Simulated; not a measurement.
# AlP: a short molecular-dynamics run, part 2 of 2

Aim: set AlP (a slab, 8 atoms, not relaxed) in motion for 40 steps of 1.5 fs at constant energy, with velocities drawn for 300 K, and see how temperature, energy and positions respond.

DFT PBE, plane waves, PAW, scalar-relativistic, no spin polarisation.

## 4. What the atoms did

The trajectory, every 3 steps (energies from step 0); msd is the mean square displacement from the start, the centre of mass held:

```csv
time (fs),T (K),potential energy change (meV/atom),total energy change (meV/atom),msd Al (Å²),msd P (Å²)
0.0,300,0.0,0.00,0.000,0.000
4.5,493,-21.9,-0.12,0.001,0.000
9.0,862,-63.9,-0.29,0.005,0.001
13.5,1207,-102.9,-0.36,0.013,0.004
18.0,1426,-127.7,-0.34,0.028,0.010
22.5,1519,-138.1,-0.32,0.049,0.018
27.0,1512,-137.3,-0.30,0.074,0.030
31.5,1414,-126.3,-0.36,0.103,0.044
36.0,1203,-102.5,-0.33,0.133,0.060
40.5,936,-72.2,-0.24,0.160,0.075
45.0,736,-49.5,-0.18,0.179,0.087
49.5,711,-46.6,-0.09,0.187,0.094
54.0,963,-75.1,-0.14,0.183,0.095
58.5,1415,-126.5,-0.40,0.167,0.092
60.0,1560,-143.0,-0.48,0.160,0.091
```

time (fs), T (K) and a bar:
```
      0.0        300 
      3.0        399 ##
      4.5        493 #####
      7.5        733 ##########
     10.5        987 ################
     13.5       1207 ######################
     15.0       1295 ########################
     18.0       1426 ###########################
     21.0       1500 #############################
     24.0       1526 #############################
     25.5       1523 #############################
     28.5       1490 ############################
     31.5       1414 ###########################
     34.5       1285 #######################
     36.0       1203 ######################
     39.0       1024 #################
     42.0        857 #############
     45.0        736 ##########
     46.5        702 ##########
     49.5        711 ##########
     52.5        847 #############
     55.5       1104 ###################
     57.0       1258 #######################
     60.0       1560 ##############################
```

## 5. Positions and forces

Extended XYZ, with forces in eV/Å:

```xyz
8
Lattice="3.844 0.000 0.000 1.921 3.329 0.000 0.000 0.000 23.131" Properties=species:S:1:pos:R:3:forces:R:3 pbc="T T T" time_fs=7.5 T=733 dE=-0.3937
Al    0.597    0.536    1.036    1.765   -1.553    0.313
Al    2.660    1.502    4.344    1.672   -1.196    0.269
Al    4.464    2.643    7.577   -0.058    0.208   -0.318
Al    0.853    0.336   10.520   -0.481    1.135    0.390
P     2.650    1.382    1.955   -1.768    1.611   -0.384
P     4.724    2.489    5.217   -1.856    1.262   -0.493
P     0.596    0.453    8.287    0.139   -0.230   -0.940
P     2.331    1.751   11.488    0.587   -1.238    1.163
8
Lattice="3.844 0.000 0.000 1.921 3.329 0.000 0.000 0.000 23.131" Properties=species:S:1:pos:R:3:forces:R:3 pbc="T T T" time_fs=15.0 T=1295 dE=-0.9034
Al    0.673    0.449    1.030    0.042   -0.941    0.761
Al    2.724    1.499    4.319    0.568   -0.780    0.638
Al    4.428    2.665    7.602    0.279    0.081   -0.633
Al    0.822    0.398   10.539   -1.095   -0.008    0.813
P     2.598    1.409    1.940   -0.014    0.978   -0.943
P     4.698    2.517    5.191   -0.788    0.865   -0.420
P     0.591    0.463    8.299   -0.196   -0.131   -0.949
P     2.350    1.692   11.506    1.203   -0.063    0.734
8
Lattice="3.844 0.000 0.000 1.921 3.329 0.000 0.000 0.000 23.131" Properties=species:S:1:pos:R:3:forces:R:3 pbc="T T T" time_fs=22.5 T=1519 dE=-1.1051
Al    0.750    0.344    1.039   -1.071   -0.194    0.655
Al    2.800    1.480    4.306   -0.640   -0.329    0.542
Al    4.398    2.689    7.615    0.524   -0.090   -0.792
Al    0.770    0.462   10.574   -1.370   -0.535    0.945
P     2.544    1.452    1.910    1.138    0.208   -0.755
P     4.657    2.560    5.157    0.410    0.411   -0.216
P     0.584    0.470    8.294   -0.421    0.025   -0.633
P     2.389    1.631   11.536    1.430    0.504    0.254
8
Lattice="3.844 0.000 0.000 1.921 3.329 0.000 0.000 0.000 23.131" Properties=species:S:1:pos:R:3:forces:R:3 pbc="T T T" time_fs=30.0 T=1458 dE=-1.0508
Al    0.808    0.235    1.060   -1.288    1.196    0.114
Al    2.863    1.454    4.304   -1.450    0.156    0.071
Al    4.378    2.711    7.612    0.557   -0.233   -0.803
Al    0.691    0.515   10.627   -1.188   -0.513    0.780
P     2.510    1.499    1.867    1.390   -1.195   -0.024
P     4.623    2.610    5.121    1.212   -0.092    0.134
P     0.570    0.477    8.279   -0.412    0.178   -0.144
P     2.453    1.578   11.571    1.179    0.503   -0.128
8
Lattice="3.844 0.000 0.000 1.921 3.329 0.000 0.000 0.000 23.131" Properties=species:S:1:pos:R:3:forces:R:3 pbc="T T T" time_fs=37.5 T=1114 dE=-0.7394
Al    0.840    0.151    1.083   -1.001    2.962   -0.560
Al    2.898    1.432    4.302   -1.663    0.835   -0.358
Al    4.370    2.728    7.593    0.382   -0.279   -0.680
Al    0.590    0.558   10.696    0.226   -0.852    0.343
P     2.499    1.523    1.825    1.134   -2.973    0.779
P     4.610    2.658    5.086    1.402   -0.794    0.421
P     0.548    0.488    8.261   -0.237    0.263    0.282
P     2.536    1.535   11.604   -0.242    0.838   -0.227
8
Lattice="3.844 0.000 0.000 1.921 3.329 0.000 0.000 0.000 23.131" Properties=species:S:1:pos:R:3:forces:R:3 pbc="T T T" time_fs=45.0 T=736 dE=-0.3959
Al    0.852    0.125    1.096   -1.054    3.184   -0.708
Al    2.901    1.427    4.294   -1.461    1.477   -0.507
Al    4.368    2.740    7.560    0.069   -0.209   -0.459
Al    0.495    0.583   10.771    2.384   -1.502   -0.663
P     2.508    1.498    1.794    1.194   -3.191    0.942
P     4.621    2.692    5.058    1.183   -1.465    0.497
P     0.523    0.503    8.247    0.078    0.214    0.512
P     2.613    1.506   11.634   -2.394    1.491    0.386
8
Lattice="3.844 0.000 0.000 1.921 3.329 0.000 0.000 0.000 23.131" Properties=species:S:1:pos:R:3:forces:R:3 pbc="T T T" time_fs=52.5 T=847 dE=-0.4958
Al    0.841    0.159    1.096   -1.573    1.400   -0.315
Al    2.874    1.450    4.277   -1.104    1.497   -0.329
Al    4.368    2.748    7.519   -0.189   -0.097   -0.165
Al    0.447    0.578   10.833    3.767   -2.187   -1.468
P     2.539    1.420    1.780    1.695   -1.376    0.481
P     4.652    2.702    5.039    0.823   -1.512    0.305
P     0.499    0.522    8.243    0.363    0.090    0.527
P     2.649    1.504   11.670   -3.782    2.184    0.963
8
Lattice="3.844 0.000 0.000 1.921 3.329 0.000 0.000 0.000 23.131" Properties=species:S:1:pos:R:3:forces:R:3 pbc="T T T" time_fs=60.0 T=1560 dE=-1.1438
Al    0.800    0.221    1.088   -1.419   -0.359   -0.010
Al    2.826    1.502    4.253   -0.473    0.729   -0.007
Al    4.365    2.754    7.474   -0.272    0.017    0.165
Al    0.469    0.531   10.867    2.401   -1.319   -0.888
P     2.599    1.318    1.774    1.490    0.446    0.088
P     4.697    2.686    5.025    0.208   -0.773   -0.013
P     0.481    0.542    8.247    0.491   -0.076    0.406
P     2.623    1.537   11.722   -2.426    1.336    0.259
```

## 6. Outcome

The summary covers parts 1 to 2.

| quantity | value |
| --- | --- |
| length | 40 steps of 1.5 fs |
| temperature, first and last step | 300 and 1560 K |
| temperature, second half | mean 1056 K, from 692 to 1560 K |
| potential energy, second half | -86 meV/atom from the start |
| largest change of the total energy | 0.48 meV/atom |
| mean square displacement, second half | Al 0.159, P 0.078 Å² |

**Reading.** The temperature starts at 300 K and averages 1056 K in the second half, where it ranges from 692 to 1560 K; the start was no minimum (force components up to 2.9 eV/Å), and the potential energy that it sheds (86 meV/atom) turns into motion. The total energy strays from its start by at most 0.48 meV/atom, 0.4 % of the mean kinetic energy, which is good for a step of 1.5 fs. The farthest move is 0.61 Å, against a mean nearest distance of 2.2 Å at the start: no atom has changed site so far. A run of 60 fs with 8 atoms shows the motion but fixes no equilibrium value.

Cost: the run behind this (8 atoms in its input) took 90 s (wall time) on 2 threads of Arm Neoverse V1. Launch command: `dft run input.yaml --threads 2 --pin off --max-ram 2560MiB --backend cpu --events-out ev --progress --plain --runs-dir out`. The host was shared, so the time is rough. The program was a development build.
